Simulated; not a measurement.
**KScBP2HO9 at a changed volume: ⁴⁵Sc NMR of the central transition**

Cell: a diffraction structure from the COD, relaxed with PBE at fixed cell and then changed (volume scaled by 1.03).

Space group P-1 (No. 2); a = 5.3218, b = 8.3558, c = 8.4721 Å, α = 88.22°, β = 79.70°, γ = 86.67°.

```csv
site,Wyckoff,site symmetry,x,y,z
K,2i,1,0.7201,0.3226,0.1179
Sc,2i,1,0.2784,0.1965,0.8009
B,2i,1,0.1060,0.2679,0.4400
H,2i,1,0.4055,0.1194,0.4768
P9,2i,1,0.1948,0.5733,0.3004
P11,2i,1,0.2132,0.0591,0.1918
O13,2i,1,0.0339,0.4104,0.7906
O15,2i,1,0.0250,0.1527,0.3312
O17,2i,1,0.0676,0.9171,0.1493
O19,2i,1,0.1324,0.6638,0.4651
O21,2i,1,0.2764,0.1789,0.0469
O23,2i,1,0.2619,0.3915,0.3396
O25,2i,1,0.2742,0.1877,0.5444
O27,2i,1,0.4421,0.6342,0.1992
O29,2i,1,0.4650,0.0055,0.2546
```

One atom of each set is listed.

The numbers come from a DFT calculation (PBE, plane waves and PAW, scalar-relativistic, 420 eV cutoff, Γ-centred 4×3×3 k-points, Fermi–Dirac smearing 0.02 eV).

⁴⁵Sc has I = 7/2 and Q = -220.0 mb (Pyykkö 2018); at 16.4 T its Larmor frequency is ν₀ = 169.9 MHz. Only the quadrupole interaction is simulated: positions count from each site's isotropic chemical shift, and J coupling is left out, as are shift anisotropy and dipolar coupling, which fast spinning averages.

Task: Simulate the second-order pattern (fast magic-angle spinning, Gaussian broadening 0.06 kHz) of site Sc (6 O at 2.08–2.18 Å).

Result: The calculation gives C_Q = -6.32 MHz and η = 0.59, so ν_Q = 0.451 MHz and the centre of gravity lies at -3.95 ppm (-0.671 kHz).

```tsv
offset (kHz)	height
-1.670	0
-1.614	1
-1.558	7
-1.503	8
-1.447	9
-1.391	9
-1.335	13
-1.279	23
-1.224	27
-1.168	28
-1.112	30
-1.056	33
-1.000	36
-0.944	42
-0.889	72
-0.833	100
-0.777	79
-0.721	71
-0.665	71
-0.610	78
-0.554	92
-0.498	78
-0.442	63
-0.386	55
-0.331	50
-0.275	46
-0.219	43
-0.163	40
-0.107	38
-0.052	26
0.004	3
0.060	0
```

The atoms aren't relaxed in the changed cell (largest force 0.6 eV/Å).

The run behind this (30 atoms in its input) needed 58 s of wall time on one thread of Intel Xeon Platinum 8559C (Emerald Rapids). Command: `dft run input.yaml --threads 1 --pin off --max-ram 3072MiB --backend cpu --events-out ev --progress --plain --runs-dir out`. The host was shared, so the time is rough. The program was a development build.
